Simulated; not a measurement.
# EuO (Fm-3m): comparison of functionals at one structure

How far apart do the functionals lie for EuO (Fm-3m) at one structure? A script is to give a comparison of functionals at one structure; the system is EuO (Fm-3m).

All numbers are computed with an electronic-structure code through its Python package. The levels of theory stand in the script.

### Step 1. The system

It takes space group Fm-3m (No. 225, cubic). The conventional cell has a = 5.144 Å, b = 5.144 Å, c = 5.144 Å, α = 90.00°, β = 90.00°, γ = 90.00°. Around Eu (site symmetry m-3m) lie 6 O at 2.57 Å. O (site symmetry m-3m) has 6 Eu at 2.57 Å as nearest neighbours.

No structure file is read: the coordinates are typed or built in the script.

### Step 2. The code

The input, xc.py:

```python
import argparse
import warnings

import dft as az
import pandas as pd

parser = argparse.ArgumentParser(description="Functional comparison for EuO (totals differ with the potentials too).")
parser.add_argument("--cutoff", type=float, default=510.0, help="basis")
args = parser.parse_args()


def main() -> None:
    warnings.simplefilter("ignore", az.DeckWarning)

    system = (
        az.Lattice.of((0.0, 2.57195, 2.57195), (2.57195, 0.0, 2.57195), (2.57195, 2.57195, 0.0))
        .atom("Eu", (0.0, 0.0, 0.0))
        .atom("O", (0.5, 0.5, 0.5))
        .moments(Eu=9.1)
    )

    calculation = (
        system.calculation()
        .basis(args.cutoff)
        .kpoints(9)
        .occupations(az.OccupationsMethod.COLD)
        .spin(az.SpinTreatment.COLLINEAR)
        .stress()
    )

    rows = []
    for value in ["pbe", "pbesol", "revpbe", "rpbe", "lda"]:
        report = calculation.functional(value).run(threads=1, pin="off").report
        rows.append((value, report["free_energy_ev"] / len(report["lattice"]["sites"]), report["n_iterations"], sum(report["stress_gpa"][i][i] for i in range(3)) / 3, report["magnetization_mub"], report["n_kpoints"]))

    table = pd.DataFrame(rows, columns=["functional", "F/atom (eV)", "iterations", "P (GPa)", "moment (muB)", "k-points"])
    print(table.round(5).to_string(index=False))


if __name__ == "__main__":
    main()
```

### Step 3. The calls as engine input

The engine receives this input (first run):

```yaml
crystal:
  lattice:
    - [0.0, 2.57195, 2.57195]
    - [2.57195, 0.0, 2.57195]
    - [2.57195, 2.57195, 0.0]
  atoms:
    - { symbol: Eu, position: [0.0, 0.0, 0.0] }
    - { symbol: O, position: [0.5, 0.5, 0.5] }
basis:
  ecutwfc: 510.0
kpoints:
  mp_grid:
    grid: [9, 9, 9]
hamiltonian:
  xc: pbe
magnetization:
  spin_polarized: true
  per_species:
    Eu: 9.1
scf:
  occupations:
    method: cold
output:
  stress: true
```

### Step 4. Launch

The run is started by

```sh
$ python xc.py
```

Output:

```text
functional  F/atom (eV)  iterations   P (GPa)  moment (muB)  k-points
       pbe  -4668.50651          17  -4.27522       6.98332        35
    pbesol  -4614.23559          15  -9.23743       6.98123        35
    revpbe  -4672.95110          17  -1.60660       6.99738        35
      rpbe  -4674.74174          17  -0.64871       6.99930        35
       lda  -4562.10869          15 -13.06787       6.95030        35
```

Wall time 33 s (1 thread of Arm Neoverse V2, shared host); peak memory 0.49 GiB.

### Step 5. What changed from run to run

The engine's inputs for some of the other runs:

Run 2, against run 1:

```diff
@@ -15 +15 @@
-  xc: pbe
+  xc: pbesol
```

Run 4, against run 1:

```diff
@@ -15 +15 @@
-  xc: pbe
+  xc: rpbe
```

Run 5, against run 1:

```diff
@@ -15 +15 @@
-  xc: pbe
+  xc: lda
```

A comment line of the script is reworded here; the code is as run.

### Step 6. Run by run

One row for each of the 5 runs:

```csv
run,functional,energy (eV/atom),pressure (GPa),moment (μB/cell),SCF cycles,CPU time (s)
1,pbe,-4668.5065,-4.28,6.98,17,7.1
2,pbesol,-4614.2356,-9.24,6.98,15,5.4
3,revpbe,-4672.9511,-1.61,7.00,17,7
4,rpbe,-4674.7417,-0.65,7.00,17,7.3
5,lda,-4562.1087,-13.07,6.95,15,5.2
```

Energies are free energies F = E - TS of the smeared occupations. Totals under unlike functionals or potentials can't be compared directly.

### Step 7. Summary of results

| quantity | value |
| --- | --- |
| runs compared | 5 |
| pressure at this cell | -13.1 (lda) to -0.6 GPa (rpbe) |

**Reading.** From lowest to highest: LDA (-13.1 GPa), PBEsol (-9.2 GPa), PBE (-4.3 GPa), revPBE (-1.6 GPa) and RPBE (-0.6 GPa). At a fixed cell a lower pressure usually means a smaller equilibrium volume, so LDA prefers the smallest cell and RPBE the largest. What to keep in mind:
- Open f shells: without a Hubbard U, without spin-orbit coupling; the state reached hangs on the start and needn't be the lowest.
- Without U the f states sit at the Fermi level and can close a real gap.
- The mesh is modest for a metal, so energies can be off by several to tens of meV an atom and pressures by half a GPa or more; differences at equal mesh fare better.
- The overall sign of a collinear moment is arbitrary, and semilocal functionals can give small moments to compounds that are paramagnetic.
- Pressure is positive in compression.
- Total energies of different functionals can't be compared; pressures, moments and gaps at this one structure can.
